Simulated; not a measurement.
## Calculated ²⁰¹Hg nuclear quadrupole resonance for HgTe under strain

Cell: a COD entry, relaxed with PBE at fixed cell and then changed (z stretched by 3 %, ions relaxed).

```
Hg Te
1.0
     0.00000    2.92150    3.00915
     2.92150    0.00000    3.00915
     2.92150    2.92150    0.00000
Hg Te
1 1
Direct
  0.00000 0.00000 0.00000
  0.50000 0.50000 0.50000
```

Sites (sets of like atoms) are named by element and the number of their first atom in this list.

Method: Kohn–Sham DFT, PBE, plane waves and PAW, scalar-relativistic, 420 eV cutoff, Γ-centred 14×14×14 k-points, Fermi–Dirac smearing 0.05 eV.

²⁰¹Hg: I = 3/2, Q = 387.0 mb (year-2017 value). Static lattice, zero field.

Q: At which frequencies do the ²⁰¹Hg NQR lines lie?

A: For I = 3/2 there is one line, ν = (|C_Q|/2)(1 + η²/3)^½.

| site | atoms | V_zz (10²¹ V/m²) | C_Q (MHz) | η | line frequencies (MHz) |
| --- | --- | --- | --- | --- | --- |
| Hg | 1 | 3.12 | 29.2 | 0.00 | 14.6 |

An axis of threefold or higher order runs through Hg, so V_zz lies along it and η is zero.

The run finds no gap above 0.1 eV (a metal, or nearly one), so the gradients can move by 10 % or more with the k-mesh. Spin–orbit coupling is left out, which by the program's warning shifts gradients at and beside heavy atoms such as Hg by some per cent, and by up to a factor of two. At this changed cell the PBE pressure is 8 GPa.

Timing: the run behind this (2 atoms in its input) needed 13 s on one thread of Intel Xeon Platinum 8375C (Ice Lake), with a peak memory of 0.62 GiB. The command was `dft run input.yaml --threads 1 --pin off --max-ram 3072MiB --backend cpu --events-out ev --progress --plain --runs-dir out`. The host was shared, and the program was a development build.
